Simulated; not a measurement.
CuF2, 3 atoms in the cell. It takes space group C2/m (No. 12, monoclinic). Conventional cell: a = 5.188 Å, b = 3.180 Å, c = 3.658 Å, α = 90.00°, β = 90.04°, γ = 90.00°. Around Cu (site symmetry 2/m) lie 6 F at 1.93 to 2.14 Å. F (site symmetry m) is surrounded by 3 Cu at 1.93 to 2.14 Å. The cell comes from a database or a generator and needn't be the stable form of this composition.

```yaml
Program: an electronic-structure code
Task: single point
Functional: PBEsol
Potentials_or_basis: built-in PAW
Cutoff: "420 eV (not typed: the program's choice for these potentials)"
k_mesh: 7 × 7 × 5
Occupations: gaussian, width 0.05 eV
Spin: collinear spin, ferromagnetic start
Starting_moments: "[2.0, 0.0, 0.0] μB"
Fixed_moment: 2 μB
Hubbard_terms: Cu d U = 8 eV
Hubbard_projectors: ortho-atomic (the default)
Double_counting: fll (the default)
```

Potentials or basis: built-in PAW.

Run with:

```sh
$ dft run input.yaml --threads 2 --pin off --max-ram 5632MiB --backend cpu --events-out ev --progress --plain --runs-dir out
```

Hardware: 2 threads of AMD EPYC 7R43 64-Core Processor (Zen 3), on a shared host.

Estimate the wall time of this run.

It took 17 s on 2 threads of AMD EPYC 7R43 64-Core Processor (Zen 3), on a shared host, peak memory 0.74 GiB. Counts: scf iterations 17, plane waves 561, k points 72, bands 22.
